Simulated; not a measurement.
The system is TiTe.

```
CELL_PARAMETERS angstrom
0.00000 3.05007 3.05007
3.05007 0.00000 3.05007
3.05007 3.05007 0.00000
ATOMIC_POSITIONS crystal
Ti 0.50000 0.50000 0.50000
Te 0.00000 0.00000 0.00000
```

The cell comes from a database or a generator and needn't be the stable form of this composition.

| Item | Value |
| --- | --- |
| Program | unnamed code |
| Task | relaxation of cell and atoms |
| Functional | PBEsol |
| Potentials or basis | built-in PAW |
| Cutoff | 420 eV (not typed: the program's choice for these potentials) |
| k mesh | 8 × 8 × 8 |
| Occupations | fermi-dirac, width 0.05 eV |
| Spin | no spin polarisation |

At the start: volume 28.37 Å³/atom.

Question: Where does the relaxation end?

Answer: It ends after 6 steps and the volume is 21.54 Å³/atom (-24.1 %); space group Fm-3m (No. 225, to 0.05 Å).

The path:
```tsv
step	energy change (eV)	largest force (eV/Å)	volume (Å³)
1	0.0000	0.0000	56.75
2	-0.5544	0.0000	48.85
3	-0.7142	0.0000	41.72
4	-0.7256	0.0000	43.39
5	-0.7263	0.0000	43.08
6	-0.7248	0.0000	43.08
```

Final structure:
```cif
data_structure
_symmetry_space_group_name_H-M 'P 1'
_symmetry_Int_Tables_number 1
_cell_length_a 3.9348
_cell_length_b 3.9348
_cell_length_c 3.9348
_cell_angle_alpha 60.000
_cell_angle_beta 60.000
_cell_angle_gamma 60.000
_cell_volume 43.08
loop_
_atom_site_label
_atom_site_type_symbol
_atom_site_fract_x
_atom_site_fract_y
_atom_site_fract_z
_atom_site_occupancy
Ti1 Ti 0.50000 0.50000 0.50000 1
Te1 Te 0.00000 0.00000 0.00000 1
```

Caveat: the volume moved by over 15 %; the plane-wave basis is chosen anew once the cell has moved, so the energies of steps on either side of that aren't comparable; the PAW data sets come from PBE, with cores solved anew for the run's functional, which leaves a small shift of forces and pressure.

Cost: the PBEsol cell relaxation behind this (2 atoms in its input) needed 6.5 s (wall time) on 2 threads of AMD EPYC 7R43 (Zen 3), with a peak memory of 0.42 GiB. The command was `dft run input.yaml --threads 2 --pin off --max-ram 5632MiB --backend cpu --events-out ev --progress --plain --runs-dir out`. The host was shared, so the time is rough. The program was a development build.
